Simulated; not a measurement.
**FeSi2: stress in a strained cell**

FeSi2 is deformed so: equal xx and yy strain of +2 %. What stress and forces result, by LAPW, PAW and all-electron datasets made for the crystal?

Method: DFT PBE, scalar-relativistic.

### 1 The starting structure

Symmetry: P4/mmm, No. 123, tetragonal system. The conventional cell has a = 2.684 Å, b = 2.684 Å, c = 5.128 Å, α = 90.00°, β = 90.00°, γ = 90.00°. Fe (site symmetry 4/mmm) is surrounded by 8 Si at 2.35 Å and 4 Fe at 2.68 Å. Around Si (site symmetry 4mm) lie 4 Fe at 2.35 Å and 6 Si at 2.36 to 2.77 Å.

Structure file:

```
Fe Si
1.0
     2.68400    0.00000    0.00000
     0.00000    2.68400    0.00000
     0.00000    0.00000    5.12800
Fe Si
1 2
Direct
  0.00000 0.00000 0.00000
  0.50000 0.50000 0.27000
  0.50000 0.50000 0.73000
```

Atoms are numbered in the order of the input: Fe1, Si2, Si3.

### 2 After the deformation

Space group P4/mmm before, P4/mmm after.

### 3 LAPW, all electrons

The input, input.yaml:

```yaml
crystal:
  lattice:
    - [2.73768, 0.0, 0.0]
    - [0.0, 2.73768, 0.0]
    - [0.0, 0.0, 5.128]
  atoms:
    - { symbol: Fe, position: [0.0, 0.0, 0.0], spin: 3.0 }
    - { symbol: Si, position: [0.5, 0.5, 0.27] }
    - { symbol: Si, position: [0.5, 0.5, 0.73] }
magnetization:
  spin_polarized: true
kpoints:
  mp_grid: { grid: [14, 14, 7] }
  band_path:
    path:
      - [0.0, 0.0, 0.0]
      - [0.0, 0.5, 0.0]
      - [0.5, 0.5, 0.0]
      - [0.0, 0.0, 0.0]
      - [0.0, 0.0, 0.5]
      - [0.0, 0.5, 0.5]
      - [0.5, 0.5, 0.5]
      - [0.0, 0.0, 0.5]
      - [0.0, 0.5, 0.0]
    npoints: 5
scf:
  occupations: { method: fermi_dirac, width: 0.08 }
hamiltonian:
  xc: pbe
  pseudopotentials: { kind: all_electron, lapw: { basis_error: 0.0005 } }
output:
  forces: true
  stress: true
  eigenvalues: true
```

Run with:

```
$ dft run input.yaml --threads 1 --pin off --max-ram 6144MiB --backend cpu --events-out ev --progress --plain --runs-dir out
```

### 4 PAW on the default files

The input, input.yaml:

```yaml
crystal:
  lattice:
    - [2.73768, 0.0, 0.0]
    - [0.0, 2.73768, 0.0]
    - [0.0, 0.0, 5.128]
  atoms:
    - { symbol: Fe, position: [0.0, 0.0, 0.0], spin: 3.0 }
    - { symbol: Si, position: [0.5, 0.5, 0.27] }
    - { symbol: Si, position: [0.5, 0.5, 0.73] }
magnetization:
  spin_polarized: true
kpoints:
  mp_grid: { grid: [14, 14, 7] }
scf:
  occupations: { method: fermi_dirac, width: 0.08 }
hamiltonian:
  xc: pbe
  pseudopotentials: { kind: paw }
output:
  forces: true
  stress: true
  eigenvalues: true
  efg: { contact_densities: true }
  write_density: true
  write_potential: true
  elf: true
  volumetric_format: npy
```

### 5 Datasets made for this crystal

Edit input.yaml of step 4 so:

```diff
@@ -17,3 +17,3 @@
   xc: pbe
-  pseudopotentials: { kind: paw }
+  pseudopotentials: { kind: all_electron, datasets: crystal }
 output:
@@ -23,5 +23 @@
   efg: { contact_densities: true }
-  write_density: true
-  write_potential: true
-  elf: true
-  volumetric_format: npy
```

(Steps that only read results are left out.)

Q: Predict the outcome of this session. Wanted: pressure; largest shear or deviatoric stress.

As calculated:

| quantity | value |
| --- | --- |
| pressure | LAPW -3.30, PAW -3.35, crystal datasets -3.31 GPa |
| largest shear or deviatoric stress (LAPW) | 1.90 GPa |

The largest part of the stress beyond the pressure is 1.90 GPa in size, in the zz component; the atoms are carried along and not relaxed. No run of the undeformed cell stands beside it, so the pressure holds what the given cell had before the change. PAW: stress within 0.07 GPa of LAPW, forces within 6 meV/Å. Crystal datasets: stress within 0.01 GPa of LAPW, forces within 1 meV/Å. Other magnetic orders may lie lower; this is the state that the run reached.

Timing: 3 timed runs behind this (inputs of 3 atoms) took 22 s to 2.3 min of wall time each, on one thread of Intel Xeon Platinum 8488C (Sapphire Rapids). The hosts were shared, and the program was a development build.
